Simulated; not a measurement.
Calculated electric field gradients for BaTiO3 at a changed volume

The cell is a COD entry, relaxed with PBE at fixed cell and then changed (volume scaled by 0.94, ions relaxed).

```
Ba Ti O
1.0
     3.90277    0.00000    0.00000
     0.00000    2.77913    2.78771
     0.00000   -2.77913    2.78771
Ba Ti O
1 1 3
Direct
  0.00000 0.00209 0.00209
  0.50000 0.50829 0.50829
  0.00000 0.49532 0.49532
  0.50000 0.49640 0.99412
  0.50000 0.99412 0.49640
```

Sites (sets of like atoms) are named by element and the number of their first atom in this list.

Level of theory: DFT, PBE, plane waves and PAW, scalar-relativistic, 420 eV cutoff, Γ-centred 8×8×8 k-points, Fermi–Dirac smearing 0.02 eV.

V_zz is the principal component of the electric field gradient with the largest magnitude, η = (V_xx − V_yy)/V_zz and C_Q = eQV_zz/h.

Ba-137: I = 3/2, Q = 236.0 mb; ⁴⁹Ti: I = 7/2, Q = 247.0 mb; ¹⁷O: I = 5/2, Q = -25.58 mb. Nuclear quadrupole moments: year-2017 set (Pyykkö).

```
site  atoms (order as listed)                                                first shell  V_zz (10²¹ V/m²)     η  C_Q (MHz)
  Ba                        1                                        12 O at 2.75–2.83 Å             -0.19  0.93      -1.06
  Ti                        2                                         6 O at 1.91–2.02 Å             -0.76  0.20      -4.53
  O3                        3       2 Ti at 1.95 Å, angle 176°; also 4 Ba at 2.75–2.83 Å              1.91  0.02      -1.18
  O4                     4, 5  2 Ti at 1.91–2.02 Å, angle 177°; also 4 Ba at 2.76–2.79 Å              2.06  0.10      -1.27
```

At O3 and O4 V_zz points along the line of its two bonds (within 2°) in each case.

Without spin–orbit coupling (the program notes it for Ba) the gradients can shift by some per cent, and by up to a factor of two, as the program warns. At this changed cell the PBE pressure is 14 GPa. Where η is near 1 the sign of V_zz means little.

Timing: the run behind this (5 atoms in its input) needed 47 s of wall time on one thread of Intel Xeon Platinum 8488C (Sapphire Rapids), with a peak memory of 0.58 GiB. Command: `dft run input.yaml --threads 1 --pin off --max-ram 3072MiB --backend cpu --events-out ev --progress --plain --runs-dir out`. The host was shared, and the program was a development build.
